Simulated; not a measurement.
A single layer of LuBrO after relaxation:

```
Lu O Br
1.0
     3.75176    0.00000    0.00000
     0.00000    3.75176    0.00000
     0.00000    0.00000   34.00000
Lu O Br
2 2 2
Direct
  0.00000 0.50000 0.53291
  0.50000 0.00000 0.46709
  0.00000 0.00000 0.50000
  0.50000 0.50000 0.50000
  0.50000 0.00000 0.58199
  0.00000 0.50000 0.41801
```

Theory: DFT PBE+D3(BJ), scalar-relativistic, plane waves, PAW. Settings: cutoff 420 eV, Γ-centred mesh 6×6×1 on the computed 6-atom cell, Gaussian smearing of 0.02 eV; no spin polarisation. The sheet is isolated along c (Coulomb cut-off).

```yaml
Band_gap_on_the_sampled_k_points: 4.41 eV
Least_direct_gap: 4.41 eV (the gap is direct)
Ionisation_potential_from_the_Kohn-Sham_band_edge: 7.17 eV
Electron_affinity_from_the_Kohn-Sham_band_edge: 2.76 eV
Bader_charges_e: Lu1 2.09, Lu2 2.09, O3 -1.35, O4 -1.35, Br5 -0.74, Br6 -0.74
```

Path Γ–X–S–Y–Γ–S, 16 steps a segment, one row in 4; levels in eV from the Fermi level, bands counted among those of the PAW valence electrons:

```tsv
k (1/Å)	point	band 36	band 37	band 38	band 39	band 40	band 41
0.000	Γ	-2.59	-2.20	-2.20	2.20	2.33	3.48
0.209		-2.54	-2.46	-2.24	2.61	2.77	3.74
0.419		-2.59	-2.57	-2.29	3.30	3.45	3.92
0.628		-2.76	-2.50	-2.33	3.56	3.63	3.88
0.837	X	-3.02	-2.40	-2.40	3.59	3.59	3.98
1.047		-2.98	-2.73	-2.73	3.56	3.56	3.99
1.256		-3.00	-2.82	-2.82	3.07	3.07	4.46
1.465		-2.82	-2.68	-2.68	2.84	2.84	4.24
1.675	S	-2.81	-2.65	-2.65	2.83	2.83	4.25
1.884		-2.82	-2.68	-2.68	2.84	2.84	4.24
2.093		-3.00	-2.82	-2.82	3.07	3.07	4.46
2.303		-2.98	-2.73	-2.73	3.56	3.56	3.99
2.512	Y	-3.02	-2.40	-2.40	3.59	3.59	3.98
2.721		-2.76	-2.50	-2.33	3.56	3.63	3.88
2.931		-2.59	-2.57	-2.29	3.30	3.45	3.92
3.140		-2.54	-2.46	-2.24	2.61	2.77	3.74
3.349	Γ	-2.59	-2.20	-2.20	2.20	2.33	3.48
3.646		-2.72	-2.51	-2.29	2.96	3.15	3.85
3.942		-2.84	-2.64	-2.37	3.10	3.39	4.28
4.238		-2.79	-2.76	-2.48	2.85	2.85	4.22
4.534	S	-2.81	-2.65	-2.65	2.83	2.83	4.25
```

Spin-orbit coupling is left out, which matters for the bands of heavy elements. The sheet is a generated trial structure of the MOX type, which may not exist.

Timing: the PBE+D3(BJ) single point behind this (6 atoms in its input) took 31 s on 4 threads of Arm Neoverse V2, with a peak memory of 1.4 GiB. The command was `dft run input.yaml --threads 4 --pin off --max-ram 10240MiB --backend cpu --events-out ev --progress --plain --runs-dir out`. The host was shared with other jobs. The program was a development build.
